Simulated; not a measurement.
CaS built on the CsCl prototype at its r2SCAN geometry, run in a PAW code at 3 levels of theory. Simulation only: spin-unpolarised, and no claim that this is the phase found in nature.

The LDA input:
```yaml
crystal:
  lattice:
    - [3.4768654201, 0.0, 0.0]
    - [0.0, 3.4768654201, 0.0]
    - [0.0, 0.0, 3.4768654201]
  atoms:
    - { symbol: Ca, position: [0.0, 0.0, 0.0] }
    - { symbol: S, position: [0.5, 0.5, 0.5] }
kpoints:
  mp_grid: { grid: [8, 8, 8] }
  band_path:
    path:
      - [0.0, 0.0, 0.0]
      - [0.0, 0.5, 0.0]
      - [0.5, 0.5, 0.0]
      - [0.5, 0.5, 0.5]
      - [0.0, 0.5, 0.5]
    npoints: 1
hamiltonian:
  xc: lda
scf:
  occupations: { method: fixed }
  n_extra_bands: 4
output:
  forces: true
  stress: true
  eigenvalues: true
```

Main results, then, where recorded, the levels near the gap in eV from the Fermi energy (columns number the bands from 0), one row a point of the path (Γ, X, M, R, M):
```
Crystal: 2 atoms, lattice volume = 42.030 Å³
Symmetry: 48 space group operations
Space group: Pm-3m (ITA 221)
```
```
Basis set: ecut = 420 eV, 799 PW (Γ)
k-points: 35 of 512
SCF 1 converged in 6 iterations: F = -2645.968950 eV  dr2 = 9.44e-9
Free energy (F): -2645.968950 eV
Fermi energy:    7.998256 eV
--- Stress (GPa, compression-positive) ---
       -4.435869       0.000000       0.000000
        0.000000      -4.435869       0.000000
        0.000000       0.000000      -4.435869
  P = ⅓ Tr σ = -4.4359 GPa (-44.359 kbar)
```
```tsv
band_3	band_4	band_5	band_6	band_7	band_8	band_9	band_10
-21.510	-12.558	-0.745	-0.745	-0.745	1.252	1.252	2.966
-21.483	-11.653	-4.779	-0.995	-0.995	2.323	5.325	5.362
-21.459	-11.384	-3.325	-3.325	0.000	1.118	3.400	3.601
-21.695	-10.711	-3.654	-3.654	-3.654	4.643	4.643	4.643
-21.459	-11.384	-3.325	-3.325	0.000	1.118	3.400	3.601
```

The LDA gap is direct at M: 1.12 eV.

Q: Another run on the same cell gave
```
Basis set: ecut = 420 eV, 799 PW (Γ)
k-points: 20 of 216
SCF 1 stopped early in 2 iterations: F = -2722.507471 eV  dr2 = 5.20e-5
SCF 2 stopped early in 7 iterations: F = -2724.012726 eV  dr2 = 1.82e-7
hybrid outer 1: dexx = +6.687e-3 eV, tail = 9.96e-6 eV
SCF 3 converged in 3 iterations: F = -2724.012698 eV  dr2 = 5.00e-9
hybrid outer 2: dexx = +2.406e-7 eV, tail = 1.30e-8 eV, Δε = 1.34e-3 eV
Free energy (F): -2724.012698 eV
Fermi energy:    7.741739 eV
--- Stress (GPa, compression-positive) ---
        0.012627       0.000000       0.000000
        0.000000       0.012627       0.000000
        0.000000       0.000000       0.012627
  P = ⅓ Tr σ = 0.0126 GPa (0.126 kbar)
```
```tsv
band_3	band_4	band_5	band_6	band_7	band_8	band_9	band_10
-23.374	-13.892	-0.835	-0.835	-0.835	2.475	2.475	4.164
-23.344	-12.909	-5.168	-1.017	-1.017	3.801	6.736	7.021
-23.320	-12.602	-3.674	-3.674	0.000	2.258	4.785	5.031
-23.547	-11.864	-3.937	-3.937	-3.937	5.708	5.708	5.708
-23.320	-12.602	-3.674	-3.674	0.000	2.258	4.785	5.031
```
Which level of theory and mesh gave it?

A: It is HSE06, judged by the exchange loop and the size of the gap (a near hybrid could fit too), on 6×6×6; the blocks that differ from the first input, but for the band path:
```yaml
kpoints:
  mp_grid: { grid: [6, 6, 6] }
hamiltonian:
  xc: hse06
```
The HSE06 gap is direct at M: 2.26 eV. The mean stress, 0.0 GPa, is small, and the program warns that its thresholds are loose for a hybrid's stress.

DDH-PBE0. Against the first input these blocks differ (the band path and keys that only write files left aside):
```yaml
crystal:
  # lattice and atoms as above
  host: atoms
kpoints:
  mp_grid: { grid: [6, 6, 6] }
hamiltonian:
  xc:
    exchange: pbe
    correlation: pbe
    exx: { coeff: inverse_dielectric }
```

```
ε∞ on k-mesh 4×4×4 of a primitive cell: xx 6.3764, yy 6.3764, zz 6.3764; 3/Tr ε∞, of that cell with its empty space = 0.15682889820626925
Basis set: ecut = 420 eV, 799 PW (Γ)
k-points: 20 of 216
SCF 1 stopped early in 2 iterations: F = -2722.507930 eV  dr2 = 5.88e-5
SCF 2 converged in 7 iterations: F = -2723.715285 eV  dr2 = 6.79e-8
hybrid outer 1: dexx = +2.708e-3 eV, tail = 2.76e-6 eV
SCF 3 converged in 2 iterations: F = -2723.715295 eV  dr2 = 1.08e-8
hybrid outer 2: dexx = +4.209e-8 eV, tail = 2.47e-8 eV, Δε = 8.62e-4 eV
Free energy (F): -2723.715295 eV
Fermi energy:    7.717683 eV
--- Stress (GPa, compression-positive) ---
        0.235632       0.000000       0.000000
        0.000000       0.235632       0.000000
        0.000000       0.000000       0.235632
  P = ⅓ Tr σ = 0.2356 GPa (2.356 kbar)
```
```tsv
band_3	band_4	band_5	band_6	band_7	band_8	band_9	band_10
-22.813	-13.458	-0.807	-0.807	-0.807	2.513	2.513	4.229
-22.785	-12.509	-5.051	-1.021	-1.021	3.766	6.803	6.886
-22.761	-12.213	-3.569	-3.569	0.000	2.340	4.753	4.984
-22.988	-11.501	-3.856	-3.856	-3.856	5.814	5.814	5.814
-22.761	-12.213	-3.569	-3.569	0.000	2.340	4.753	4.984
```

With DDH-PBE0 the gap is 2.34 eV and direct, at M. The mean stress, +0.2 GPa, is small, and the program warns that its thresholds are loose for a hybrid's stress.

The hybrids run on coarser meshes, which limits their stresses and small splittings of levels.

Totals of different functionals can't be compared.

Timing: 7 timed runs behind this (inputs of 2 atoms) took 0.79 to 46 s of wall time each (median 4.8 s), on 2 threads of AMD EPYC 7R43 (Zen 3). Among them: LDA single point, 0.79 s; PBE band structure, 0.93 s; PBE relaxation, 1.5 s; r2SCAN relaxation, 4.8 s; HSE06 single point, 37 s. Launch command: `dft run input.yaml --threads 2 --pin off --max-ram 2211MiB --backend cpu --events-out ev --progress --plain --runs-dir out`. This isn't a like-for-like benchmark. The machines were shared with other jobs. The program was a development build.
